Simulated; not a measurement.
Method: DFT PBE, scalar-relativistic, plane waves, PAW. Cutoff 420 eV, Γ-centred meshes of about 0.25 Å⁻¹ or finer for metals and 0.3 Å⁻¹ for insulators (2π included), Gaussian smearing. No spin polarisation.

A search for Si5Ge2 relaxed 29 candidates briefly (structure types from databases with the species swapped and random cells on Wyckoff sites, of up to 7 atoms) and refined the best few, then tested the leader with random kicks and phonons.

The zero of energy is the elements' standard structures at the same level; no fitted shifts are applied.

Task: What is the best cell found for Si5Ge2?

Result: Space group R32 (No. 155), trigonal, a = 6.578 Å, c = 13.080 Å. Around Si on a site of symmetry 3 lie 3 Si at 2.37 Å, 1 Ge at 2.43 Å and 1 Si at 2.99 Å; around Si on a site of symmetry 2 lie 2 Si at 2.37 Å and 2 Ge at 2.43 Å; Ge is surrounded by 4 Si at 2.43 Å. It came from a random cell (R3). The next of the refined candidates lies 191 meV/atom higher. Its energy over the elements is +0.192 eV/atom, and it has a gap of 0.72 eV on the mesh. Its phonons show no imaginary mode at Γ, the only point computed. With its atoms moved at random it came back.

```yaml
crystal:
  lattice:
    - [3.28914, 1.89899, 4.36010]
    - [-3.28914, 1.89899, 4.36010]
    - [0.00000, -3.79797, 4.36010]
  atoms:
    - { symbol: Si, position: [0.11433, 0.11433, 0.11433] }
    - { symbol: Si, position: [0.88567, 0.88567, 0.88567] }
    - { symbol: Si, position: [0.71964, 0.00000, 0.28036] }
    - { symbol: Si, position: [0.28036, 0.71964, 0.00000] }
    - { symbol: Si, position: [0.00000, 0.28036, 0.71964] }
    - { symbol: Ge, position: [0.69972, 0.69972, 0.69972] }
    - { symbol: Ge, position: [0.30028, 0.30028, 0.30028] }
```

It is the lowest found for this formula, but the separate elements lie lower; larger cells weren't tried. Kohn–Sham gaps at this level usually fall short of measured ones. The runs of the search kept here took about 210 CPU minutes on Intel(R) Xeon(R) Processor @ 2.50GHz (Skylake/Cascade Lake), a shared host. Some types were kept out of the candidates beforehand, so the set may lack a known form.
